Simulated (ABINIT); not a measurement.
# ReSe2 (P-3m1) in ABINIT: further runs

One crystal, ReSe2, is run at these levels: PBEsol+U; tasks: single point, band structure.

All numbers are computed with ABINIT 10.8.3 (patched build); they aren't measurements. Logs are shortened: lines on timing, memory, paths and dates and some standing lists are left out, and cuts for length are marked. The log counts tension as positive stress, the text compression.

## Step 1: The crystal as given

It takes space group P-3m1 (No. 164, trigonal). Conventional cell: a = 3.721 Å, b = 3.721 Å, c = 6.002 Å, α = 90.00°, β = 90.00°, γ = 120.00°. Re (site symmetry -3m) is surrounded by 6 Se at 2.63 Å. Around Se (site symmetry 3m) lie 3 Re at 2.63 Å.

The cell comes from a database or a generator and needn't be the stable form of this composition.

## Step 2: Single point, PBEsol+U, collinear spin, ferromagnetic start

Input file run.abi:

```
# Pseudopotentials
pp_dirpath "./"
pseudos "Re.GGA_PBE-dft.xml, Se.GGA_PBE-dft.xml"

# Structure
acell 7.0312181691 7.0312181771 11.3428142148
rprim
     1.0000000000     0.0000000000     0.0000000000
    -0.4999999994     0.8660254041     0.0000000000
     0.0000000000     0.0000000000     1.0000000000
ntypat 2
znucl 75 34
natom 3
typat 1 2 2
xred
     0.0000000000     0.0000000000     0.0000000000
     0.3333333333     0.6666666667     0.2520000000
     0.6666666667     0.3333333333     0.7480000000

# Plane-wave basis
ecut 15.4
pawecutdg 30.8
pawxcdev 0
pawovlp 30

# k points
kptopt 1
ngkpt 6 6 3
nshiftk 1
shiftk 0.0 0.0 0.0

# Exchange and correlation
ixc -116133

# Bands and occupations
nband 29
occopt 7
tsmear 0.05 eV

# Spin
nsppol 2
spinat
     0.0000000000     0.0000000000     3.0000000000
     0.0000000000     0.0000000000     0.0000000000
     0.0000000000     0.0000000000     0.0000000000

# DFT+U
usepawu 1
lpawu 2 -1
upawu 3.0 0.0 eV
jpawu 0.9 0.0 eV

# SCF cycle
nstep 100
tolvrs 1.0e-9

# Output
iomode 3
prtwf 0
prteig 0
prtebands 0
enunit 1
prtden 1
prtvha 1
prtvclmb 1
prtpot 1
```

Potentials or basis: unnamed-code PAW PBE default generated set, frozen core.

Run with:

```sh
$ abinit run.abi > log 2>&1
```

run.abo:

```text
[... set-up lines left out ...]
 ETOT  1  -344.20271598536    -3.442E+02 1.108E+02 3.785E+01 4.709E-01 4.709E-01
 ETOT  2  -348.27918678345    -4.076E+00 3.979E-01 3.587E+01 4.282E-01 8.991E-01
 ETOT  3  -348.17061602820     1.086E-01 1.093E+00 1.070E+01 6.543E-01 1.553E+00
 ETOT  4  -348.15698207183     1.363E-02 3.057E-02 1.173E+00 3.036E-01 1.857E+00
 ETOT  5  -348.16760723617    -1.063E-02 2.250E-02 4.578E-01 2.015E-01 2.059E+00
 ETOT  6  -348.17277577737    -5.169E-03 4.812E-02 1.443E-01 1.583E-01 2.217E+00
 ETOT  7  -348.17377101678    -9.952E-04 2.277E-02 1.631E-02 8.261E-02 2.299E+00
 ETOT  8  -348.17400581027    -2.348E-04 1.234E-02 6.012E-03 4.434E-02 2.344E+00
 ETOT  9  -348.17411319555    -1.074E-04 1.202E-02 2.981E-03 3.343E-02 2.377E+00
 ETOT 10  -348.17414677044    -3.357E-05 5.959E-03 1.484E-03 7.808E-03 2.385E+00
 ETOT 11  -348.17416308940    -1.632E-05 3.989E-03 6.881E-04 3.525E-03 2.389E+00
 ETOT 12  -348.17417570999    -1.262E-05 2.689E-03 2.070E-04 7.827E-03 2.396E+00
 ETOT 13  -348.17418226603    -6.556E-06 2.678E-03 1.372E-04 6.379E-04 2.396E+00
 ETOT 14  -348.17418850893    -6.243E-06 1.070E-03 5.212E-05 2.925E-03 2.399E+00
 ETOT 15  -348.17419178327    -3.274E-06 1.620E-03 7.431E-06 1.583E-03 2.401E+00
 ETOT 16  -348.17419221268    -4.294E-07 4.119E-04 3.047E-07 8.372E-04 2.401E+00
 ETOT 17  -348.17419223340    -2.072E-08 9.019E-04 7.849E-08 7.215E-05 2.401E+00
 ETOT 18  -348.17419223550    -2.104E-09 2.169E-04 2.537E-08 3.008E-05 2.401E+00
 ETOT 19  -348.17419223628    -7.767E-10 4.860E-04 2.259E-09 6.041E-06 2.401E+00
 ETOT 20  -348.17419223637    -8.566E-11 1.160E-04 2.211E-10 9.250E-06 2.401E+00

 At SCF step   20       nres2   =  2.21E-10 < tolvrs=  1.00E-09 =>converged.

 Cartesian components of stress tensor (hartree/bohr^3)
  sigma(1 1)=  2.17838017E-04  sigma(3 2)=  0.00000000E+00
  sigma(2 2)=  2.17837944E-04  sigma(3 1)=  0.00000000E+00
  sigma(3 3)=  2.22230752E-04  sigma(2 1)= -8.69027927E-13

--- !ResultsGS
iteration_state: {dtset: 1, }
comment   : Summary of ground state results
lattice_vectors:
- [  7.0312182,   0.0000000,   0.0000000, ]
- [ -3.5156091,   6.0892136,   0.0000000, ]
- [  0.0000000,   0.0000000,  11.3428142, ]
lattice_lengths: [   7.03122,    7.03122,   11.34281, ]
lattice_angles: [ 90.000,  90.000, 120.000, ] # degrees, (23, 13, 12)
lattice_volume:   4.8563793E+02
convergence: {deltae: -8.566E-11, res2:  2.211E-10, residm:  1.160E-04, diffor: null, }
etotal    :  -3.48174192E+02
entropy   :   0.00000000E+00
fermie    :   1.16876778E-01
cartesian_stress_tensor: # hartree/bohr^3
- [  2.17838017E-04,  -8.69027927E-13,   0.00000000E+00, ]
- [ -8.69027927E-13,   2.17837944E-04,   0.00000000E+00, ]
- [  0.00000000E+00,   0.00000000E+00,   2.22230752E-04, ]
pressure_GPa:  -6.4521E+00
xred      :
- [  0.0000E+00,   0.0000E+00,   0.0000E+00, Re]
- [  3.3333E-01,   6.6667E-01,   2.5200E-01, Se]
- [  6.6667E-01,   3.3333E-01,   7.4800E-01, Se]
cartesian_forces: # hartree/bohr
- [ -2.61431106E-26,  -1.50937319E-26,   1.15648232E-18, ]
- [ -2.61431106E-26,   3.01874638E-26,  -1.74765672E-02, ]
- [  5.22862211E-26,  -1.50937319E-26,   1.74765672E-02, ]
force_length_stats: {min:   1.15648232E-18, max:   1.74765672E-02, mean:   1.16510448E-02, }
...

 Integrated electronic and magnetization densities in atomic spheres:
 ------------------------------------------------------------------------------------------------------------
 Radius=ratsph(iatom), smearing ratsm=  0.0000. Diff(up-dn)=approximate z local magnetic moment.
    Atom    Radius    up_density   dn_density  Total(up+dn)  Diff(up-dn)
    1 Re   2.63806     7.850632     5.449179     13.299811     2.401452
    2 Se   2.63806     7.630244     7.531720     15.161964     0.098524
    3 Se   2.63806     7.630244     7.531720     15.161964     0.098524
 ------------------------------------------------------------------------------------------------------------
  Sum:                23.111121    20.512619     43.623740     2.598501
 Total magnetization (from the atomic spheres):                2.598501
 Total magnetization (exact up - dn):                          2.841765

 ---------- DFT+U DATA ---------------------------------------------------

 ====== For Atom     1, occupations for correlated orbitals. lpawu =   2

 Atom   1. Occ. for lpawu and for spin  1 =   3.38864
 Atom   1. Occ. for lpawu and for spin  2 =   0.94902
 => On atom   1,  local Mag. for lpawu is       -2.439613

 == Occupation matrix for correlated orbitals:

 Occupation matrix for spin  1
     0.73153    0.00000    0.00000    0.21317    0.00000
     0.00000    0.53148    0.00000    0.00000    0.21317
     0.00000    0.00000    0.86260    0.00000    0.00000
     0.21317    0.00000    0.00000    0.53148    0.00000
     0.00000    0.21317    0.00000    0.00000    0.73153

 Occupation matrix for spin  2
     0.16203    0.00000    0.00000   -0.10807    0.00000
     0.00000    0.26605    0.00000    0.00000   -0.10807
     0.00000    0.00000    0.09287    0.00000    0.00000
    -0.10807    0.00000    0.00000    0.26605    0.00000
     0.00000   -0.10807    0.00000    0.00000    0.16203

================================================================================

 ----iterations are completed or convergence reached----

 Mean square residual over all n,k,spin=   32.735E-08; max=  11.600E-05
 reduced coordinates (array xred) for    3 atoms
       0.000000000000      0.000000000000      0.000000000000
       0.333333333333      0.666666666667      0.252000000000
       0.666666666667      0.333333333333      0.748000000000
 rms dE/dt=  9.3448E-02; max dE/dt=  1.9823E-01; dE/dt below (all hartree)
    1       0.000000000000      0.000000000000      0.000000000000
    2       0.000000000000     -0.000000000000      0.198233454886
    3      -0.000000000000      0.000000000000     -0.198233454886

 cartesian coordinates (angstrom) at end:
    1      0.00000000000000     0.00000000000000     0.00000000000000
    2      0.00000000007716     2.14818203183214     1.51259441404849
    3      1.86038020876390     1.07409101591607     4.48976437185821

 cartesian forces (hartree/bohr) at end:
    1     -0.00000000000000    -0.00000000000000     0.00000000000000
    2     -0.00000000000000     0.00000000000000    -0.01747656720214
    3      0.00000000000000    -0.00000000000000     0.01747656720214
 frms,max,avg= 8.2385328E-03 1.7476567E-02   0.000E+00  0.000E+00  0.000E+00 h/b

 cartesian forces (eV/Angstrom) at end:
    1     -0.00000000000000    -0.00000000000000     0.00000000000000
    2     -0.00000000000000     0.00000000000000    -0.89868121853227
    3      0.00000000000000    -0.00000000000000     0.89868121853227
 frms,max,avg= 4.2364239E-01 8.9868122E-01   0.000E+00  0.000E+00  0.000E+00 e/A
 length scales=  7.031218169100  7.031218177100 11.342814214800 bohr
              =  3.720760417451  3.720760421684  6.002358785907 angstroms
 Fermi (or HOMO) energy (eV) =   3.18038   Average Vxc (eV)= -10.26445
 Eigenvalues (   eV  ) for nkpt=  17  k points, SPIN UP:
 kpt#   1, nband= 29, wtk=  0.00926, kpt=  0.0000  0.0000  0.0000 (reduced coord)
 -77.83921  -44.26794  -44.26794  -44.26679  -44.26679  -44.25308  -44.25308  -44.25286
 -44.25286  -44.24675  -44.24658  -39.82911  -39.81583  -39.81583  -10.98398   -9.36199
  -3.02933   -1.07750   -1.07750    0.65568    0.65568    1.12417    2.88153    2.88153
   3.10189    6.02198    6.02198    6.86345    7.67136
 prteigrs : prtvol=0 or 1, do not print more k-points.

 Eigenvalues (   eV  ) for nkpt=  17  k points, SPIN DOWN:
 kpt#   1, nband= 29, wtk=  0.00926, kpt=  0.0000  0.0000  0.0000 (reduced coord)
 -76.74564  -44.25612  -44.25612  -44.25541  -44.25541  -44.24092  -44.24092  -44.24062
 -44.24062  -44.23503  -44.23483  -38.43630  -38.35527  -38.35527  -10.79703   -9.26784
  -2.26633   -0.27159   -0.27159    2.99782    2.99782    3.20939    3.59575    3.59575
   4.12432    6.54152    6.54152    7.36148    8.00163
 prteigrs : prtvol=0 or 1, do not print more k-points.

--- !EnergyTerms
iteration_state     : {dtset: 1, }
comment             : Components of total free energy in Hartree
kinetic             :  2.83513739972040E+01
hartree             :  1.09545921777169E+02
xc                  : -2.21945329771843E+01
Ewald energy        : -1.81799738213528E+02
psp_core            :  1.16430833877467E+01
local_psp           : -2.46082966551218E+02
PAW spherical_terms : -4.76372709124668E+01
internal            : -3.48174129492278E+02
'-kT*entropy'       : -6.21071217747977E-05
total_energy        : -3.48174191599400E+02
total_energy_eV     : -9.47430240849346E+03
...

--- !EnergyTermsDC
iteration_state     : {dtset: 1, }
comment             : '"Double-counting" decomposition of free energy'
band_energy         : -4.81740672020913E+01
Ewald energy        : -1.81799738213528E+02
psp_core            :  1.16430833877467E+01
xc_dc               : -1.13542700206377E+02
PAW spherical_terms : -1.63007078949946E+01
internal            : -3.48174130129244E+02
'-kT*entropy'       : -6.21071217747977E-05
total_energy_dc     : -3.48174192236366E+02
total_energy_dc_eV  : -9.47430242582620E+03
...

--- !EnergyTermsWithPAWCore
iteration_state     : {dtset: 1, }
comment             : 'Components of total free energy, including PAW core contributions'
Total energy        : -1.99350846474813E+04
Total energy DC     : -1.99350846481183E+04
Total energy (eV)   : -5.42461288188939E+05
Total energy DC (eV): -5.42461288206272E+05
...

 Cartesian components of stress tensor (hartree/bohr^3)
  sigma(1 1)=  2.17838017E-04  sigma(3 2)=  0.00000000E+00
  sigma(2 2)=  2.17837944E-04  sigma(3 1)=  0.00000000E+00
  sigma(3 3)=  2.22230752E-04  sigma(2 1)= -8.69027927E-13

-Cartesian components of stress tensor (GPa)         [Pressure= -6.4521E+00 GPa]
- sigma(1 1)=  6.40901573E+00  sigma(3 2)=  0.00000000E+00
- sigma(2 2)=  6.40901360E+00  sigma(3 1)=  0.00000000E+00
- sigma(3 3)=  6.53825446E+00  sigma(2 1)= -2.55676843E-08

== END DATASET(S) ==============================================================
================================================================================

 -outvars: echo values of variables after computation  --------
            acell      7.0312181691E+00  7.0312181771E+00  1.1342814215E+01 Bohr
           etotal     -3.4817419224E+02
            fcart     -2.6143110551E-26 -1.5093731890E-26  1.1564823173E-18
                      -2.6143110551E-26  3.0187463783E-26 -1.7476567202E-02
                       5.2286221101E-26 -1.5093731893E-26  1.7476567202E-02
            rprim      1.0000000000E+00  0.0000000000E+00  0.0000000000E+00
                      -4.9999999940E-01  8.6602540410E-01  0.0000000000E+00
                       0.0000000000E+00  0.0000000000E+00  1.0000000000E+00
           strten      2.1783801714E-04  2.1783794446E-04  2.2223075208E-04
                       0.0000000000E+00  0.0000000000E+00 -8.6902792687E-13
           xangst      0.0000000000E+00  0.0000000000E+00  0.0000000000E+00
                       7.7164368183E-11  2.1481820318E+00  1.5125944140E+00
                       1.8603802088E+00  1.0740910159E+00  4.4897643719E+00
             xred      0.0000000000E+00  0.0000000000E+00  0.0000000000E+00
                       3.3333333333E-01  6.6666666667E-01  2.5200000000E-01
                       6.6666666667E-01  3.3333333333E-01  7.4800000000E-01
 Calculation completed.
```

Run time: 11 min. Hardware: 1 thread of AMD EPYC (Zen 3), shared host; peak memory 0.47 GiB.

What came out:

```
Free energy            : -9474.3024 eV
Pressure               : -6.5 GPa
Largest force          : 0.899 eV/Å
Band gap on the k mesh : none (metal or under the smearing width)
Net moment             : 2.84 μB per cell
Site moments           : Re +2.40; Se +0.10 μB
```

Forces in eV/Å, atoms in the order of the input:
```
Re   0.000  0.000  0.000
Se   0.000  0.000 -0.899
Se   0.000  0.000  0.899
```

Levels at points of the mesh, in eV from the Fermi level:
Spin up:
```
           k point  band 21  band 22  band 23  band 24  band 25  band 26  band 27  band 28  band 29
(0.00, 0.00, 0.00)    -2.52    -2.06    -0.30    -0.30    -0.08     2.84     2.84     3.68     4.49
(0.50, 0.00, 0.00)    -2.85    -2.10    -2.00    -1.89    -1.61     2.51     3.33     5.12     5.36
```
Spin down:
```tsv
k point	band 18	band 19	band 20	band 21	band 22	band 23	band 24	band 25	band 26	band 27
(0.00, 0.00, 0.00)	-3.45	-3.45	-0.18	-0.18	0.03	0.42	0.42	0.94	3.36	3.36
(0.50, 0.00, 0.00)	-3.60	-3.27	-3.13	-2.68	-1.83	-0.05	1.78	1.89	3.22	3.86
```

Eigenvalues of the final occupation matrices:
| site | spin | trace | eigenvalues |
| --- | --- | --- | --- |
| atom 1 | 1 | 3.39 | 0.40 0.40 0.86 0.87 0.87 |
| atom 1 | 2 | 0.95 | 0.09 0.09 0.09 0.33 0.33 |

Caveat: the PAW data sets were made with another functional, which shifts forces and pressure a little; this functional lacks dispersion, which binds the layers, so the pressure and a relaxed spacing across them are unreliable; the atomic spheres overlap. Spin-orbit coupling is left out, which matters for the levels of Re.

## Step 3: Band structure, PBEsol+U, collinear spin, ferromagnetic start

Changes to run.abi since step 2:

```diff
@@ -1 +1,4 @@
+# Datasets: ground state, then fixed potential
+ndtset 2
+
 # Pseudopotentials
@@ -5,3 +8,3 @@
 # Structure
-acell 7.0312181691 7.0312181771 11.3428142148
+acell 3.72076042 3.7207604242 6.00235879 Angstrom
 rprim
@@ -25,8 +28,2 @@
 
-# k points
-kptopt 1
-ngkpt 6 6 3
-nshiftk 1
-shiftk 0.0 0.0 0.0
-
 # Exchange and correlation
@@ -35,5 +32,4 @@
 # Bands and occupations
-nband 29
 occopt 7
-tsmear 0.05 eV
+tsmear 0.00183747
 
@@ -50,3 +46,3 @@
 upawu 3.0 0.0 eV
-jpawu 0.9 0.0 eV
+jpawu 0.0 0.0 eV
 
@@ -54,3 +50,2 @@
 nstep 100
-tolvrs 1.0e-9
 
@@ -61,6 +56,32 @@
 prtebands 0
-enunit 1
-prtden 1
-prtvha 1
-prtvclmb 1
-prtpot 1
+prtden1 1
+prtvha1 1
+prtvclmb1 1
+prtpot1 1
+
+# Dataset 1
+kptopt1 1
+ngkpt1 5 5 3
+nshiftk1 1
+shiftk1 0.0 0.0 0.0
+nband1 29
+tolvrs1 1.0e-9
+
+# Dataset 2: bands along G-M-K-G-A-L-H-A
+iscf2 -2
+getden2 1
+nband2 35
+nbdbuf2 4
+tolwfr2 1.0e-11
+kptopt2 -7
+ndivsm2 6
+prteig2 1
+kptbounds2
+     0.0000000000     0.0000000000     0.0000000000
+     0.5000000000     0.0000000000     0.0000000000
+     0.3333333333     0.3333333333     0.0000000000
+     0.0000000000     0.0000000000     0.0000000000
+     0.0000000000     0.0000000000     0.5000000000
+     0.5000000000     0.0000000000     0.5000000000
+     0.3333333333     0.3333333333     0.5000000000
+     0.0000000000     0.0000000000     0.5000000000
```

Potentials or basis: unnamed-code PAW PBE default generated set, frozen core.

Run with:

```sh
$ abinit run.abi > log 2>&1
```

Wall time 16 min (1 thread of AMD EPYC (Zen 3), shared host); peak memory 0.47 GiB.

It converged, with:

| Property | Result |
| --- | --- |
| Free energy | -9473.4050 eV |
| Pressure | -5.2 GPa |
| Largest force | 0.833 eV/Å |
| Band gap along the path | none (metal or under the smearing width) |
| Net moment | 2.95 μB per cell |
| Site moments | Re +2.65; Se +0.04 μB |

Forces on the atoms (eV/Å):
```
Re   0.000  0.000  0.000
Se   0.000  0.000 -0.833
Se   0.000  0.000  0.833
```

Stress tensor (GPa, compression positive):
```
-4.90  0.00  0.00
 0.00 -4.90  0.00
 0.00  0.00 -5.79
```

Levels at the corners of the path, in eV from the Fermi level:
Spin up:
```
point  band 23  band 24  band 25  band 26  band 27  band 28
    Γ    -0.34    -0.34    -0.11     2.60     2.60     3.60
    M    -2.30    -2.05    -1.94     2.17     3.03     4.96
    K    -2.61    -0.95    -0.95     1.60     1.60     4.04
    Γ    -0.34    -0.34    -0.11     2.60     2.60     3.60
    A    -1.65    -0.53    -0.53     3.01     3.01     4.81
    L    -1.97    -1.71    -1.53     2.35     3.01     3.97
    H    -2.69    -1.54    -1.54     2.73     2.73     6.01
    A    -1.65    -0.53    -0.53     3.01     3.01     4.81
```
Spin down:
```tsv
point	band 20	band 21	band 22	band 23	band 24	band 25
Γ	-0.27	-0.27	-0.06	0.56	0.56	1.00
M	-3.10	-2.76	-1.93	0.03	1.89	1.97
K	-2.84	-2.84	-2.43	1.14	2.11	2.11
Γ	-0.27	-0.27	-0.06	0.56	0.56	1.00
A	-2.52	-0.47	-0.47	0.54	0.54	1.24
L	-3.03	-1.57	-1.38	-0.05	1.85	2.02
H	-3.14	-2.51	-2.51	1.26	1.79	1.79
A	-2.52	-0.47	-0.47	0.54	0.54	1.24
```

Eigenvalues of the final occupation matrices:
```
  site  spin  trace               eigenvalues
atom 1     1   3.53  0.44 0.44 0.88 0.88 0.88
atom 1     2   0.80  0.08 0.08 0.08 0.28 0.28
```

Caveat: the k mesh is coarse (spacing up to 0.39 Å⁻¹), so the values aren't converged; the PAW data sets were made with another functional, which shifts forces and pressure a little; spin-orbit coupling is left out, which moves the levels of the heavy elements; this functional lacks dispersion, which binds the layers, so the pressure and a relaxed spacing across them are unreliable; the atomic spheres overlap. The state reached can hang on the start; a lower one may exist.
